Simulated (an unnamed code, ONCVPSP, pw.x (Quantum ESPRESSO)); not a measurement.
# pw.x on fcc O: one setting changed

Potential: optimised norm-conserving Vanderbilt (ONCV), ONCVPSP 4.0.1.1 (patched build), LDA (Perdew-Wang 92); core [He], reference 2s1 2p5; waves: 2s: rc 0.65 bohr, ncon 3, nbas 7, qcut 9.7 1/bohr, 1 projector; 2p: rc 1.70 bohr, ncon 4, nbas 8, qcut 7.1 1/bohr, 2 projectors, debl 0.7 Ha; d scattering state at 0.27 Ha: rc 1.60 bohr, ncon 3, nbas 6, qcut 6.3 1/bohr, 1 projector; local part: polynomial inside 0.60 bohr (lpopt 4, dvloc0 0 Ha); core correction: Teter function, fcfact 4.25, rcfact 1.1.

The reference run (k-mesh 18³, cutoffs 170/680 Ry, Fermi–Dirac 0.01 Ry, mixing_beta 0.4, conv_thr 1e-9, no spin) gives 2.58 GPa at 7.213 Å³/atom, where all-electron LAPW gives 0.50 GPa. This run, with its own iteration cap, changes nbnd to 2, a wrong or extreme entry chosen on purpose.

```
&control
  calculation='scf', prefix='x', pseudo_dir='./', outdir='./tmp', tstress=.true., disk_io='none'
/
&system
  ibrav=0, nat=1, ntyp=1, ecutwfc=170, ecutrho=680, nbnd=2,
  occupations='smearing', smearing='fd', degauss=0.01
/
&electrons
  conv_thr=1e-09, mixing_beta=0.4, electron_maxstep=70
/
ATOMIC_SPECIES
O 1.0 O.UPF
CELL_PARAMETERS angstrom
  0.00000000 1.53354072 1.53354072
  1.53354072 0.00000000 1.53354072
  1.53354072 1.53354072 0.00000000
ATOMIC_POSITIONS crystal
O 0.0000 0.0000 0.0000
K_POINTS automatic
18 18 18 0 0 0
```

```bash
pw.x < O.scf.in > O.scf.out
```

How does the run end?

It stops with "setup: too few bands". There must be at least as many bands as half the electrons, and more with smearing.

```
Error in routine setup (1):
     too few bands
```

Timing: one of the runs behind this, made with ONCVPSP, took 2.7 s (wall time) on one thread of Arm Neoverse N1. Launch command: `oncvpsp.x < O.dat > O.out`. The host was shared, so the time is rough. The version of Quantum ESPRESSO was 7.5.
